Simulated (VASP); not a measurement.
A run of VASP 6.6.1:

INCAR

```
ALGO = Normal
EDIFF = 1E-8
ENCUT = 520
GGA = PE
ISIF = 2
ISMEAR = -1
LASPH = T
LCHARG = F
LEFG = T
LREAL = F
LWAVE = F
NBANDS = 13
NELM = 100
PREC = Accurate
SIGMA = 0.08
```

KPOINTS

```
k-points
0
Gamma
  11 11 11
```

The input POSCAR:

```
Pb
1.0
    3.3093295119      0.0000000000      0.0000000000
    0.0000000000      3.3093295119      0.0000000000
    0.0000000000      0.0000000000      3.3093295119
Pb
1
Direct
    0.0000000000      0.0000000000      0.0000000000
```

Potentials or basis: VASP PAW PBE potentials, release 64 (Pb_d).

Command:

```sh
$ cat potpaw_PBE.64/Pb_d/POTCAR > POTCAR
$ mpirun -np 1 vasp_std > vasp.out
```

Hardware: 1 thread of AMD EPYC 7R13 Processor (Zen 3), on a shared host.

Problem. Estimate the wall time of this run.

Solution. It took 20 s on 1 thread of AMD EPYC 7R13 Processor (Zen 3) (shared host), peak memory 0.14 GiB. Counts: scf iterations 13, k points 56.
